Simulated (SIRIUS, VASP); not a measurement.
Given: the input of a run of SIRIUS 7.10.0 on Pt2SeS. 

The input sirius.json:

```json
{
  "control": {
    "processing_unit": "cpu",
    "verbosity": 2,
    "num_bands_to_print": 40,
    "print_forces": true,
    "print_stress": true
  },
  "parameters": {
    "electronic_structure_method": "pseudopotential",
    "xc_functionals": ["XC_GGA_X_PBE", "XC_GGA_C_PBE"],
    "gk_cutoff": 9.3,
    "pw_cutoff": 18.6,
    "ngridk": [7, 7, 6],
    "shiftk": [0, 0, 0],
    "smearing": "fermi_dirac",
    "smearing_width": 0.0018374661,
    "num_bands": 40,
    "num_mag_dims": 0,
    "num_dft_iter": 100,
    "energy_tol": 1e-08,
    "density_tol": 1e-06
  },
  "iterative_solver": {
    "type": "davidson",
    "min_tolerance": 1e-09,
    "tolerance_scale": [0.1, 0.25]
  },
  "mixer": {
    "type": "anderson",
    "beta": 0.7,
    "max_history": 8
  },
  "settings": {
    "tol_ne": 1e-10,
    "pseudo_grid_cutoff": 6.5
  },
  "unit_cell": {
    "lattice_vectors": [
      [1.0, 0.0, 0.0],
      [-0.5, 0.866025404746, 0.0],
      [0.0, 0.0, 1.05000013021]
    ],
    "lattice_vectors_scale": 8.3449147261,
    "atom_coordinate_units": "lattice",
    "atom_types": ["Pt", "Se", "S"],
    "atom_files": {
      "Pt": "Pt.json",
      "S": "S.json",
      "Se": "Se.json"
    },
    "atoms": {
      "Pt": [
        [0.33333333, 0.66666667, 0.0],
        [0.66666667, 0.33333333, 0.0]
      ],
      "Se": [
        [0.0, 0.0, 0.0]
      ],
      "S": [
        [0.0, 0.0, 0.5]
      ]
    }
  }
}
```

Potentials or basis: PseudoDojo 0.4.1 PBE standard (scalar relativistic).

Command:

```bash
$ upf_to_json Pt.upf
$ upf_to_json S.upf
$ upf_to_json Se.upf
$ OMP_NUM_THREADS=1 sirius.scf --input=sirius.json --output=out.json --task=0
```

Translate it to VASP 6.6.1. Potentials or basis there: PBE PAW files Pt, S, Se, 520 eV.

As run (cutoffs and basis follow the program's own potentials, and thresholds, step limits or extra output files can differ):

INCAR

```
SYSTEM = Pt2SeS
PREC = Accurate ; ENCUT = 520
EDIFF = 1E-7 ; ISMEAR = -1
SIGMA = 0.05 ; LREAL = .False.
LASPH = .True. ; NELM = 100
ALGO = Normal ; ISIF = 2
LWAVE = .False. ; LCHARG = .False.
GGA = PE ; NBANDS = 24
```

File KPOINTS:

```
regular mesh
0
Gamma
  7 7 6
  0 0 0
```

The input POSCAR:

```
Pt2SeS
1.0
    4.4159387000      0.0000000000      0.0000000000
   -2.2079693500      3.8243151000      0.0000000000
    0.0000000000      0.0000000000      4.6367362100
Pt Se S
2 1 1
Direct
    0.3333333300      0.6666666700      0.0000000000
    0.6666666700      0.3333333300      0.0000000000
    0.0000000000      0.0000000000      0.0000000000
    0.0000000000      0.0000000000      0.5000000000
```

Potentials or basis: VASP PAW PBE potentials, release 64 (Pt, Se, S).

The run is started by

```sh
$ cat potpaw_PBE.64/Pt/POTCAR potpaw_PBE.64/Se/POTCAR potpaw_PBE.64/S/POTCAR > POTCAR
$ mpirun -np 1 vasp_std > vasp.out
```

Both were run:

|  | SIRIUS | VASP |
| --- | --- | --- |
| Pressure | 16.8 GPa | 16.9 GPa |

The potentials hold 58 and 32 valence electrons a cell.

The cell lies far from this level's equilibrium.

Pressure is positive in compression.

Wall times: PBE single point in SIRIUS, 6 min on one thread of Arm Neoverse V1. Each time covers all that its run computed. The hosts were shared, so the times are rough.
